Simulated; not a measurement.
The calculation used DFT PBE, scalar-relativistic, plane waves, PAW. All cells share a 420 eV cutoff and Γ-centred k meshes spaced about 0.3 Å⁻¹ or finer (0.25 for metals, 2π included). Collinear spin where magnetic atoms keep a moment.

All energies are static (0 K, no zero-point motion).

Two forms of Cs4Al3Os were relaxed alike.

A. (ferromagnetic moments up to 0.8 μB) Space group P-3m1 (No. 164), trigonal, a = 6.499 Å, c = 9.875 Å. Cs on its first site is surrounded by 3 Os at 3.85 Å, 3 Al at 4.06 Å, 3 Cs at 4.13 Å, 4 Cs at 4.46–4.64 Å and 3 Al at 4.98 Å; Cs on its second site has 6 Al at 3.94–3.98 Å and 7 Cs at 4.46–4.64 Å; around Al on a site of symmetry -3m lie 2 Al at 2.53 Å and 6 Cs at 3.98 Å; Al on a site of symmetry 3m has 1 Os at 2.41 Å, 1 Al at 2.53 Å, 6 Cs at 3.94–4.06 Å, 1 Al at 4.82 Å, 3 Cs at 4.98 Å and 1 Al at 5.06 Å; Os is surrounded by 2 Al at 2.41 Å and 6 Cs at 3.85 Å.

B. (ferromagnetic moments up to 0.8 μB) Space group P6/mmm (No. 191), hexagonal, a = 6.700 Å, c = 9.793 Å. Around Cs on its first site lie 3 Os at 3.87 Å, 3 Cs at 3.87 Å, 6 Al at 4.55 Å and 2 Cs at 4.90 Å; Cs on its second site is surrounded by 3 Al at 3.87 Å, 3 Cs at 3.87 Å, 6 Al at 4.61 Å and 2 Cs at 4.90 Å; Al on a site of symmetry 6mm has 1 Os at 2.39 Å, 1 Al at 2.50 Å and 12 Cs at 4.55–4.61 Å; around Al on a site of symmetry 6/mmm lie 2 Al at 2.50 Å and 6 Cs at 3.87 Å; around Os lie 2 Al at 2.39 Å and 6 Cs at 3.87 Å.

**Question.** Which form is favoured at zero pressure, and by what margin per atom?

**Answer.** A is lower, by 60 meV/atom. A has space group P-3m1 (No. 164), 45.1 Å³/atom and no gap on its mesh; B has space group P6/mmm (No. 191), 47.6 Å³/atom and no gap. Counting all near atoms (those within 1.25 times the shortest distance at each site; a plus sign parts nearer from farther groups; a slash parts the counts of unlike sites), A has Cs 13/6+7, Al 2, Os 2 and B has Cs 6+6, Al 2, Os 2. The denser one is the lower, and pressure would at first widen the difference. Even the lower one lies +0.57 eV/atom against the reference forms of the elements (uncorrected), so neither is stable at this level. Both come from trial cells of a structure search, whose lowest cell (Pmm2, 44.6 Å³/atom) lies 25 meV/atom below the lower of the two.

Spin–orbit coupling, which can matter for Os, is left out. Another magnetic order may lie lower. Cells relaxed within their symmetry can be saddle points. Some types were kept out of the candidates beforehand, so the set may lack a known form.

Cost: 3 of the runs behind this (PBE cell relaxation; inputs of 8 atoms) took 9.4 to 20 min of wall time each, on 1 to 4 threads of Arm Neoverse N1. Launch command of the longest: `dft run input.yaml --threads 4 --pin off --max-ram 10240MiB --backend cpu --events-out ev --progress --plain --runs-dir out`. The hosts were shared, and the program was a development build.
